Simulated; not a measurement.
## A trial form of Mg3S2

The calculation used DFT PBE, scalar-relativistic, plane waves, PAW. Cutoff 420 eV, Gaussian smearing, Γ-centred meshes. Cell and atoms relax first on a coarse mesh, the cell is then made exact in the group found at 0.06 to 0.08 Å, and last on a converged mesh; the steps can't lower the symmetry of their start. No spin polarisation.

Recipe of this trial structure of Mg3S2: species swapped into a database cell of Er3Ru2 (P6_3/m, No. 176), with Mg on the Er sites and S on the Ru sites. Lengths were set from tabulated atomic sizes, so they are only a guess.

```
CELL_PARAMETERS angstrom
7.46324 0.00000 0.00000
-3.73162 6.46336 0.00000
0.00000 0.00000 4.60665
ATOMIC_POSITIONS crystal
Mg 0.69495 0.61584 0.25000
Mg 0.61584 0.92090 0.75000
Mg 0.92090 0.30505 0.25000
Mg 0.07910 0.69495 0.75000
Mg 0.30505 0.38416 0.75000
Mg 0.38416 0.07910 0.25000
S 0.66667 0.33333 0.75000
S 0.33333 0.66667 0.25000
S 0.00000 0.00000 0.50000
S 0.00000 0.00000 0.00000
```

Formation energies are uncorrected and refer to the elements' standard structures at the same level.

Question: Where does the relaxation end?

Answer: The symmetry stays P6_3/m (No. 176). The volume per atom stays near 22.2 Å³. The shortest distance goes from 2.30 Å (S–S) to 2.43 Å (Mg–S). The ratio c/a of the conventional cell changes by a factor of 1.87. Conventional cell: a = 6.058 Å, c = 6.994 Å. Mg has 1 S at 2.43 Å and 2 S at 2.63 Å; S on a site of symmetry -6 is surrounded by 3 Mg at 2.43 Å; S on a site of symmetry -3 is surrounded by 6 Mg at 2.63 Å.

Space group P6_3/m (No. 176). a = 6.058 Å, b = 6.058 Å, c = 6.994 Å, α = 90.00°, β = 90.00°, γ = 120.00°
```
atom  site  symmetry       x       y       z
  Mg    6h       m.. 0.7227  0.6431  0.2500
   S    2c      -6.. 0.6667  0.3333  0.7500
   S    2b      -3.. 0.0000  0.0000  0.5000
```

Question: How does it come out in energy, and is it a metal?

Answer: The formation energy is −0.863 eV/atom. The gap on the 6×6×4 mesh of the 10-atom cell is 1.24 eV.

The last run used Gaussian smearing of 0.02 eV. Kohn–Sham gaps at this level usually fall short of measured ones. The reference form of S is held partly by dispersion forces, which this level lacks. Symmetry constrained the relaxation, so the result can be a saddle point. Another cell of the same search, in P6_3mc, lies 172 meV/atom lower, so this cell isn't the stable form at this level.

Cost: 3 of the runs behind this (PBE cell relaxation; inputs of 10 atoms) needed 13 s to 3.7 min of wall time each, on one thread of AMD EPYC 9R45 (Zen 5). Launch command: `dft run input.yaml --threads 1 --pin off --max-ram 2560MiB --backend cpu --events-out ev --progress --plain --runs-dir out`. The hosts were shared with other jobs. The program was a development build.
